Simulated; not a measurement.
Method: DFT PBE, scalar-relativistic, plane waves, PAW, and for the lanthanide a 4f-in-core norm-conserving potential. All cells share a 770 eV cutoff and Γ-centred k meshes spaced at most about 0.3 Å⁻¹ (about 0.25 or finer for metals, 2π included). No spin polarisation.

Temperature and zero-point effects are left out.

Question: Which of these relaxed structures of ErB is the lowest in energy?
1.

Space group Fm-3m (No. 225). a = 5.265 Å, b = 5.265 Å, c = 5.265 Å, α = 90.00°, β = 90.00°, γ = 90.00°
| atom | site | symmetry | x | y | z |
| --- | --- | --- | --- | --- | --- |
| Er | 4b | m-3m | 0.5000 | 0.0000 | 0.0000 |
| B | 4a | m-3m | 0.0000 | 0.0000 | 0.0000 |

2.

Space group Pm-3m (No. 221). a = 3.169 Å, b = 3.169 Å, c = 3.169 Å, α = 90.00°, β = 90.00°, γ = 90.00°
```csv
atom,site,symmetry,x,y,z
Er,1a,m-3m,0.0000,0.0000,0.0000
B,1b,m-3m,0.5000,0.5000,0.5000
```

3.

Space group P-6m2 (No. 187). a = 3.595 Å, b = 3.595 Å, c = 3.310 Å, α = 90.00°, β = 90.00°, γ = 120.00°
```json
{"atom": "Er", "site": "1a", "symmetry": "-6m2", "x": "0.0000", "y": "0.0000", "z": "0.0000"}
{"atom": "B", "site": "1d", "symmetry": "-6m2", "x": "0.3333", "y": "0.6667", "z": "0.5000"}
```

4.

Space group P6_3/mmc (No. 194). a = 3.479 Å, b = 3.479 Å, c = 7.050 Å, α = 90.00°, β = 90.00°, γ = 120.00°
| atom | site | symmetry | x | y | z |
| --- | --- | --- | --- | --- | --- |
| Er | 2a | -3m. | 0.0000 | 0.0000 | 0.5000 |
| B | 2d | -6m2 | 0.6667 | 0.3333 | 0.2500 |

Answer: 2. The next of these, cell 1, lies 83 meV/atom higher. Forms: cell 2 caesium chloride type, Pm-3m; cell 1 rock salt type, Fm-3m; cell 4 P6_3/mmc; cell 3 tungsten carbide type, P-6m2. Counting B atoms around Er (those within 1.25 times the shortest such distance or 1.15 times the sum of covalent radii, 1.27 where that leaves under three): cell 2 has Er 8; cell 1 has Er 6; cell 4 has Er 6; cell 3 has Er 6. All come from invented guesses. Even the lowest of the cells shown lies +0.21 eV/atom against the elements.

Cells relaxed within their symmetry can be saddle points. Some types were kept out of the candidates beforehand, so the set may lack a known form.

The lanthanide is trivalent by construction, without f bands, f moments or other valences. The reference runs of the other elements, and any phases without the lanthanide, used 420 eV, which shifts energies against them by under 10 meV/atom. The lanthanide's reference is the lowest of its hcp, dhcp and fcc cells.
